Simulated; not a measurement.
The cell is BiB2P as one 4-atom ordering (P-4m2) on the zincblende lattice; cell and atoms were relaxed with r2SCAN. Space group P-4m2 (No. 115), tetragonal; conventional cell a = 3.501 Å, c = 5.085 Å, 15.58 Å³ an atom. P is surrounded by 4 B at 2.04 Å; B is surrounded by 2 P at 2.04 Å and 2 Bi at 2.31 Å; Bi is surrounded by 4 B at 2.31 Å and 4 Bi at 3.50 Å.

```
P B Bi
1.0
     3.50085    0.00000    0.00000
     0.00000    3.50085    0.00000
     0.00000    0.00000    5.08496
P B Bi
1 2 1
Direct
  0.00000 0.00000 0.00000
  0.00000 0.50000 0.79535
  0.50000 0.00000 0.20465
  0.50000 0.50000 0.50000
```

3 runs of the program on this cell differ in the functional (and in the settings that go with it). Levels are in eV from each run's valence top; v1 is the last filled band, c1 the first empty one.

Run A, mean stress -1.7 GPa (compression positive):
```
point     v5     v3     v1    c1    c2    c3
    Γ  -5.22  -0.95   0.00  1.06  1.36  3.35
    X  -7.52  -5.71  -1.06  2.04  4.86  5.36
    M  -9.83  -4.70  -3.73  0.22  1.13  1.13
    Z  -4.89  -4.68  -1.84  0.66  1.69  4.42
```

Run B, mean stress +1.4 GPa (compression positive):
```
point     v5     v3     v1     c1    c2    c3
    Γ  -4.71  -0.95   0.00   0.55  0.78  2.45
    X  -6.75  -5.21  -0.98   1.33  3.92  4.49
    M  -8.78  -4.27  -3.40  -0.28  0.62  0.62
    Z  -4.47  -4.22  -1.69   0.07  1.08  3.72
```

Run C, mean stress 0.0 GPa (compression positive):
```
point     v5     v3     v1     c1    c2    c3
    Γ  -5.01  -0.98   0.00   0.60  0.96  2.70
    X  -7.17  -5.46  -1.06   1.49  4.27  4.77
    M  -9.37  -4.53  -3.62  -0.17  0.74  0.74
    Z  -4.73  -4.49  -1.81   0.14  1.26  3.99
```

Question: Match the runs to PBE, r2SCAN, HSE06.

Answer: A is HSE06, B is PBE, C is r2SCAN. In order of the gap: PBE none (overlap 0.28), r2SCAN none (overlap 0.17), HSE06 0.22 eV. The stress vanishes for r2SCAN, which relaxed the cell.

Simulation only: spin-unpolarised, and no claim that this is the phase found in nature.

Spin-orbit coupling is left out; in compounds of Pb, Bi, Tl or Hg it can lower a gap by up to about 1 eV, split its edges or invert the bands.

The stress of a hybrid is loosely converged in these runs.

Where bands overlap, v1 and c1 are numbered by the electron count and aren't everywhere filled or empty.

Overlapping bands make a metal at that level, for which these meshes are coarse; small forces, stresses and energy differences are uncertain. A small overlap in a semilocal functional can be an artefact that a hybrid or GW lifts.

The meshes of the hybrids are coarse, so their gaps aren't converged to the digits shown.

Wall-clock times with 4 atoms in the input: PBE band structure, 12 s; r2SCAN single point, 24 s; PBE relaxation, 32 s; r2SCAN relaxation, 38 s; HSE06 single point, 2.7 min. They ran on 2 threads (processor not recorded). Launch command: `dft run input.yaml --threads 2 --pin off --max-ram 2211MiB --backend cpu --events-out ev --progress --plain --runs-dir out`. Each time covers all that its run computed. The program was a development build.
